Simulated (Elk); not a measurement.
Rh (bcc type) with the speed of light scaled

```xyz
1
Lattice="-1.4899 1.4899 1.4899 1.4899 -1.4899 1.4899 1.4899 1.4899 -1.4899" Properties=species:S:1:pos:R:3 pbc="T T T"
Rh    0.0000    0.0000    0.0000
```

The cell is a prototype at a set volume, not relaxed; it needn't be the stable phase.

Level of theory: DFT with LDA, with spin–orbit coupling, in Elk 11.2.3 (with local patches); a Γ-centred 18×18×18 k mesh, Fermi–Dirac smearing of 0.082 eV, R·Kmax = 7.5, lmax = 8, sphere radii Rh 2.32 bohr, no spin polarisation. all-electron APW+lo with Dirac cores.

Elk's basis wasn't converged run by run.

The speed of light is multiplied by the factor in the first column at a fixed cell: 100 is the non-relativistic limit, and factors under 1 make relativity stronger than in nature. Core levels are depths below the Fermi level (valence top where gapped); d and s states are counted within 12 eV under the Fermi level.

```tsv
c/c0	N(EF), interpolated DOS (states/eV/atom)	Rh 3s (eV)	Rh 3p splitting (eV)	centre of filled d (eV)	filled s in the sphere (e)	sphere electrons − Z, Rh
0.8	?	610.7	40.56	-2.80	0.35	-1.690
1	2.13	591.4	24.85	-2.74	0.32	-1.663
3	2.01	563.7	2.59	-2.66	0.29	-1.616
100	1.99	560.5	0.00	-2.66	?	-1.610
```

(1) Fill in "filled s in the sphere (e)" for the row "100".

(2) Give the missing entry: row "0.8", column "N(EF), interpolated DOS (states/eV/atom)".

Answers

(1) 0.28.

(2) 2.17.

Timing: 4 timed runs behind this needed 89 to 93 s of wall time each, on one thread of Arm Neoverse V2. Launch command: `OMP_NUM_THREADS=1 elk`. The hosts were shared, so the times are rough.
